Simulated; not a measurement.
A free-standing sheet of 3 atoms a cell, a = 4.401 Å, b = 4.401 Å, 2.83 Å between its outer atoms.

These are results of DFT PBE+D3(BJ), scalar-relativistic, plane waves, PAW, not measurements. Plane waves to 420 eV, a k mesh through Γ of 6×6×1 on the computed 3-atom cell and Gaussian smearing (0.02 eV); no spin polarisation. The sheet is isolated along c (Coulomb cut-off).

Path Γ–M–K–Γ, 16 steps a segment, one row in 4; levels in eV from the Fermi level, bands counted among those of the PAW valence electrons:

```tsv
k (1/Å)	point	band 10	band 11	band 12	band 13	band 14	band 15
0.000	Γ	-3.08	-3.08	-3.02	2.93	4.03	4.03
0.206		-3.22	-3.12	-2.97	3.24	3.85	4.21
0.412		-3.43	-3.24	-2.93	3.47	4.12	4.50
0.618		-3.38	-3.36	-3.03	3.32	4.66	4.94
0.824	M	-3.42	-3.28	-3.16	3.25	4.72	5.43
0.943		-3.48	-3.27	-3.17	3.34	4.68	5.12
1.062		-3.49	-3.26	-3.19	3.58	4.56	4.82
1.181		-3.40	-3.26	-3.23	3.91	4.39	4.58
1.300	K	-3.31	-3.28	-3.28	4.13	4.37	4.37
1.538		-3.41	-3.37	-3.08	3.96	4.04	4.78
1.776		-3.44	-3.31	-2.93	3.74	4.01	4.49
2.014		-3.26	-3.14	-2.95	3.33	3.81	4.25
2.252	Γ	-3.08	-3.08	-3.02	2.93	4.03	4.03
```

| Item | Value |
| --- | --- |
| Band gap on the sampled k points | 5.86 eV |
| Least direct gap | 5.96 eV |
| Ionisation potential from the Kohn-Sham band edge | 8.01 eV |
| Electron affinity from the Kohn-Sham band edge | 2.15 eV |

Task: It is made of Cl and Sr. What are its formula and structure?

Result: SrCl₂.

```
Sr Cl
1.0
     4.40071    0.00000    0.00000
    -2.20036    3.81113    0.00000
     0.00000    0.00000   32.00000
Sr Cl
1 2
Direct
  0.00000 0.00000 0.50000
  0.33333 0.66667 0.54417
  0.66667 0.33333 0.45583
```

Other structures weren't ruled out.

Cost: the PBE+D3(BJ) single point behind this (3 atoms in its input) took 37 s of wall time on one thread (processor not recorded). The program was a development build.
